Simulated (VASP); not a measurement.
# BAs: gap renormalisation by electron-phonon coupling, 8 variants

BAs, F-43m (no. 216), 2 atoms in the cell. LDA, electron-phonon self-energy by perturbation theory (Fan-Migdal and Debye-Waller); PAW potentials As, B (LDA set).

| Variation | Zero-point change of the fundamental gap (meV) | Change of the fundamental gap at 300 K (meV) | Gap without the coupling (eV) | Time (s) |
|---|---|---|---|---|
| as recommended | -104.8 | -135.5 | 1.119 | 170 |
| pseudo matrix elements (VDQ) | -105.0 | -134.3 | 1.119 | 169 |
| adiabatic self-energy | -93.1 | -123.7 | 1.119 | 170 |
| five broadenings in one run (0.005 eV shown) | -105.1 | -135.8 | 1.119 | 170 |
| sums over more and more bands in one run (124 bands shown) | -103.3 | -133.1 | 1.119 | 140 |
| acoustic sum rule applied otherwise | -104.8 | -135.5 | 1.119 | 170 |
| no dipole term in the potential | -104.5 | -135.1 | 1.119 | 167 |
| no dipole terms at all | -104.6 | -135.2 | 1.119 | 167 |

Limits: In a polar crystal the result changes slowly with the q mesh; points of the mesh where the interpolated phonons come out imaginary (near Gamma, with a small supercell) are skipped; the supercell of the potential isn't shown to be converged; the gap is that between points of the mesh, which can miss the true band edges, and the mesh isn't shown to be converged; the force constants come from a small supercell.

## Input of the first row

INCAR.step1:
```
SYSTEM = BAs
PREC = Accurate ; ENCUT = 420
EDIFF = 1E-8 ; LREAL = .False.
LASPH = .True. ; LWAVE = .False.
LCHARG = .False. ; ALGO = Normal
NELM = 100 ; ISMEAR = 0
SIGMA = 0.01 ; EFERMI = MIDGAP
GGA = CA ; IBRION = 2
ISIF = 3 ; NSW = 60
EDIFFG = -0.001
```

INCAR.step2, as INCAR.step1 but for:
```
- IBRION = 2
- ISIF = 3
- NSW = 60
- EDIFFG = -0.001
+ LEPSILON = .True.
```

INCAR.step3:
```
SYSTEM = BAs
PREC = Accurate ; ENCUT = 420
EDIFF = 1E-6 ; LREAL = .False.
LASPH = .True. ; LWAVE = .False.
LCHARG = .False. ; ALGO = Normal
NELM = 100 ; ISMEAR = 0
SIGMA = 0.01 ; EFERMI = MIDGAP
GGA = CA ; IBRION = 6
NFREE = 2 ; POTIM = 0.015
NSW = 1 ; ELPH_POT_GENERATE = .True.
ELPH_POT_LATTICE = 0.0000000000 2.3712450240 2.3712450240 2.3712450240 0.0000000000 2.3712450240 2.3712450240 2.3712450240 0.0000000000 ; PHON_DIELECTRIC = 9.67555 0.00000 0.00000 0.00000 9.67555 0.00000 0.00000 0.00000 9.67555
PHON_BORN_CHARGES = 0.55872 0.00000 0.00000 0.00000 0.55872 0.00000 0.00000 0.00000 0.55872 -0.55872 0.00000 0.00000 0.00000 -0.55872 0.00000 0.00000 0.00000 -0.55872 ; KPAR = 4
```

INCAR.step4:
```
SYSTEM = BAs
PREC = Accurate ; ENCUT = 420
EDIFF = 1E-8 ; LREAL = .False.
LASPH = .True. ; LWAVE = .False.
LCHARG = .False. ; ALGO = Normal
NELM = 100 ; ISMEAR = 0
SIGMA = 0.01 ; EFERMI = MIDGAP
GGA = CA ; ELPH_MODE = RENORM
ELPH_IGNORE_IMAG_PHONONS = .True. ; ELPH_SELFEN_TEMPS = 0 100 200 300 400 500 600
ELPH_SELFEN_DELTA = 0.01 ; KPAR = 8
ELPH_NBANDS = -2
```

KPOINTS.step1:
```
k-points
0
Gamma
  11 11 11
```

KPOINTS.step2:
```
k-points
0
Gamma
  12 12 12
```

KPOINTS.step3:
```
Automatic mesh
0
Gamma
  3 3 3
  0 0 0
```

KPOINTS.step4:
```
k-points
0
Gamma
  7 7 7
```

KPOINTS_ELPH:
```
Automatic mesh
0
Gamma
  7 7 7
  0 0 0
```

POSCAR.step1:
```
BAs
1.0
    0.0000000000      2.3885000000      2.3885000000
    2.3885000000      0.0000000000      2.3885000000
    2.3885000000      2.3885000000      0.0000000000
As B
1 1
Direct
    0.7500000000      0.7500000000      0.7500000000
    0.0000000000      0.0000000000      0.0000000000
```

POSCAR.step2:
```
As B
 1.0000000000000000
    -0.0000000000000000    2.3712450239933722    2.3712450239933722
     2.3712450239933722   -0.0000000000000000    2.3712450239933722
     2.3712450239933722    2.3712450239933722   -0.0000000000000000
 As  B
   1   1
Direct
  0.7500000000000000  0.7500000000000000  0.7499999999999999
  0.0000000000000000  0.0000000000000000 -0.0000000000000000
```

POSCAR.step3:
```
As B
 1.0000000000000000
     0.0000000000000000    4.7424900479867445    4.7424900479867445
     4.7424900479867445    0.0000000000000000    4.7424900479867445
     4.7424900479867445    4.7424900479867445    0.0000000000000000
 As  B
   8   8
Direct
  0.3750000000000000  0.3750000000000000  0.3749999999999999
  0.3749999999999999  0.3749999999999999  0.8750000000000001
  0.3750000000000001  0.8750000000000000  0.3749999999999999
  0.3749999999999998  0.8749999999999998  0.8750000000000002
  0.8750000000000000  0.3750000000000001  0.3749999999999999
  0.8750000000000000  0.3749999999999999  0.8750000000000001
  0.8750000000000000  0.8750000000000000  0.3749999999999999
  0.8750000000000003  0.8750000000000003  0.8749999999999997
  0.0000000000000000  0.0000000000000000 -0.0000000000000000
  0.0000000000000000  0.0000000000000000  0.4999999999999999
  0.0000000000000001  0.5000000000000001 -0.0000000000000001
  0.0000000000000000  0.4999999999999999  0.4999999999999999
  0.5000000000000001  0.0000000000000001 -0.0000000000000001
  0.4999999999999999  0.0000000000000000  0.4999999999999999
  0.5000000000000001  0.5000000000000001 -0.0000000000000002
  0.5000000000000001  0.5000000000000001  0.4999999999999998
```

Commands (each step's output is kept before the next begins):
```
cat potpaw_LDA.64/As/POTCAR potpaw_LDA.64/B/POTCAR > POTCAR
cp INCAR.step1 INCAR
cp KPOINTS.step1 KPOINTS
cp POSCAR.step1 POSCAR
mpirun -np 8 vasp_std > vasp.out
cp CONTCAR POSCAR
cp INCAR.step2 INCAR
cp KPOINTS.step2 KPOINTS
cp POSCAR.step2 POSCAR
mpirun -np 8 vasp_std > vasp.out
cp INCAR.step3 INCAR
cp KPOINTS.step3 KPOINTS
cp POSCAR.step3 POSCAR
mpirun -np 8 vasp_std > vasp.out
cp CONTCAR_ELPH POSCAR
cp INCAR.step4 INCAR
cp KPOINTS.step4 KPOINTS
mpirun -np 8 vasp_std > vasp.out
```

Changes of the last row against the first:
```
(step 4)
+ ELPH_LR = 0
+ IFC_LR = 0
```

VASP 6.6.1 took 170 s on 8 cores (Intel Xeon Platinum 8259CL @ 2.50GHz (Skylake/Cascade Lake)), a shared host.
